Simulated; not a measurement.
How an unstable Cd2Re structure lowers its energy

The calculation used an electronic-structure code, DFT PBE, scalar-relativistic, plane waves, PAW. Settings: cutoff 420 eV, Γ-centred meshes no coarser than 0.19 Å⁻¹ for metals and 0.3 Å⁻¹ for insulators (2π included), Gaussian smearing.

The start was the cubic Laves (C15) type (Fd-3m, No. 227), relaxed within its symmetry. A cell of 6 atoms (1 times the primitive one) was then disturbed at random, relaxed without symmetry and relaxed once more on a fine mesh. The k mesh leaves about 4 meV/atom of noise in metals. Spin–orbit coupling is left out.

Before:

Space group Fd-3m:1 (No. 227). a = 7.587 Å, b = 7.587 Å, c = 7.587 Å, α = 90.00°, β = 90.00°, γ = 90.00°
```csv
atom,site,symmetry,x,y,z
Cd,16c,.-3m,0.1250,0.1250,0.1250
Re,8b,-43m,0.0000,0.0000,0.5000
```

After:

```
Cd Re
1.0
     4.94797   -2.31489    0.00000
     4.94797    2.31489    0.00000
    -3.24315    0.00000    4.88545
Cd Re
4 2
Direct
  0.97498 0.02502 0.00000
  0.08685 0.91315 0.50000
  0.34001 0.35487 0.03652
  0.64513 0.65999 0.96348
  0.80093 0.59788 0.51662
  0.40212 0.19907 0.48338
```

Is this a distortion of the same structure or a reconstruction, and what lowers the energy?

A reconstruction, from Fd-3m (No. 227) to C2 (No. 5). Each Cd has on average 7.5 Cd contacts in place of 6, longer on average (2.68 → 3.01 Å); each Cd has on average 4.5 Re contacts in place of 6, shorter on average (3.15 → 3.02 Å); each Re has on average 2 Re contacts in place of 4, shorter on average (3.29 → 2.57 Å).

What does it gain?

606 meV/atom, with the volume going from 18.20 to 18.65 Å³/atom. Against the elements the energy goes from 1.08 to 0.47 eV/atom, so the compound stays hypothetical.

Cost: 4 runs of about 17 core-minutes in all, on Intel Xeon 6975P-C (Granite Rapids) (shared hosts).